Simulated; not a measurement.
Runs of the program on CuO. Symmetry: F-43m, No. 216, cubic system. Conventional cell: a = 4.655 Å, b = 4.655 Å, c = 4.655 Å, α = 90.00°, β = 90.00°, γ = 90.00°. Cu (site symmetry -43m) has 4 O at 2.02 Å as nearest neighbours. O (site symmetry -43m) is surrounded by 4 Cu at 2.02 Å. Measurements of this composition are mostly on another form, of space group No. 15.

| task | level | cutoff (eV) | points for each segment of the path | gap on the mesh (eV) | pressure (GPa) |
| --- | --- | --- | --- | --- | --- |
| single point | PBE0 | 420 | - | none | -13.7 |
| band structure | r2SCAN | 500 | 14 | none | (a) |
| band structure | BLYP | 420 | 14 | none | (b) |
| band structure | revPBE | 420 | 14 | none | -6.3 |
| band structure | LDA | 420 | 14 | none | -20.6 |

Alike in all rows: potentials or basis built-in PAW; no spin polarisation; cell as given; k mesh 6 × 6 × 6; smearing fermi-dirac 0.05 eV; the mesh is coarse, so values aren't converged.

Estimate the missing entries.

(a) -14.8; (b) -5.1.

Caveats: all runs use coarse meshes; an odd number of electrons without spin polarisation forces a metal; a magnetic or distorted state may lie lower; the run has no spin polarisation; the PAW data sets come from PBE, with cores solved anew for the run's functional, which leaves a small shift of forces and pressure; semilocal functionals often make such compounds metallic where correlation or magnetic order opens a gap, which also shifts bond lengths (some runs); the thresholds are loose for stress (some runs).

A gap of «none» marks a metal or a gap under the smearing width.

Runs at the PBE level aren't shown here.

Wall time of the runs with 2 atoms in the input: BLYP band structure, 2.2 s; LDA band structure, 3 s; revPBE band structure, 3.2 s; r2SCAN band structure, 3.7 s; PBE0 single point, 17 s. They ran on 2 threads of Arm Neoverse V1. Launch command: `dft run input.yaml --threads 2 --pin off --max-ram 5632MiB --backend cpu --events-out ev --progress --plain --runs-dir out`. The times give a sense of scale, and aren't a controlled comparison. The hosts were shared, so the times are rough. The program was a development build.
